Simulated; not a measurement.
LaSe in the rocksalt structure

Method: PBEsol, scalar-relativistic; no spin polarisation; PAW, 420 eV, Γ-centred 10×10×10 mesh, 0.05 eV Gaussian smearing. The datasets are the program's generated set soft_2.

```xyz
2
Lattice="0.0000 3.0098 3.0098 3.0098 0.0000 3.0098 3.0098 3.0098 0.0000" Properties=species:S:1:pos:R:3 pbc="T T T"
La    3.0098    3.0098    3.0098
Se    0.0000    0.0000    0.0000
```

The start was a prototype's sites filled with these elements; the Crystallography Open Database holds the compound in this structure.

The run above is the reference. The same cell was run again with other input settings; several of them aren't fit for production, so the rows show the settings' effect and aren't properties of the material.

```tsv
keys changed	outcome	ΔE (meV/atom)	P (GPa)	gap on the mesh (eV)	cell moment (μB)	largest force component (eV/Å)	SCF iterations	rough core-seconds	new warnings
none (reference)	converged	0.0	0.0	metal	–	0.000	–	–	–
basis.ecutwfc: 420 → "800 eV"; scf.eigensolver.kind: "davidson"; basis.precision: "f64"	converged	-0.5	0.0	metal	–	0.000	7	15	–
basis.ecutwfc: 420 → "51.4 Ry"	converged	-0.5	0.0	metal	–	0.000	6	9	–
hamiltonian.hubbard: {"sites": [{"species": "La", "l": "f", "u_eff": 8.0}], "double_counting": "fll"}	converged	–	1.9	metal	–	0.000	8	8	filled band counts differ across k points
scf.algorithm: "direct_min"	converged	0.0	0.0	metal	–	0.000	6	15	–
scf.lower_state_search: "standard"	converged	0.0	0.0	metal	–	0.000	6	5	–
```

ΔE is the energy with the smearing extrapolated to zero. It is left out where the change alters the Hamiltonian or the spin treatment. The varied runs start from atomic densities (corrected by the program's trained start where that serves), with the default search for lower states unless a row changes it.

(1) What happens with these changes: hamiltonian.xc: "pbesol" → "rpbe"?

Answer:

(1) outcome converged, P (GPa) 5.1, gap on the mesh (eV) metal, largest force component (eV/Å) 0.000, SCF iterations 6, rough core-seconds 6.

Changing scf.algorithm only steers the path to self-consistency, so the energy stays within 0.5 meV/atom.

3 further runs (cut off, refused for memory, with changed atoms or starts, or in doubt) are left out.

Of the reference: Scalar-relativistic only: spin–orbit splittings of the heavy atoms' levels are missing. The cell is a metal with an odd number of electrons, and spin polarisation wasn't tried.

Hardware used for the timed runs behind this: 4 threads of Arm Neoverse N1. The hosts were shared with other jobs. The program was a development build.
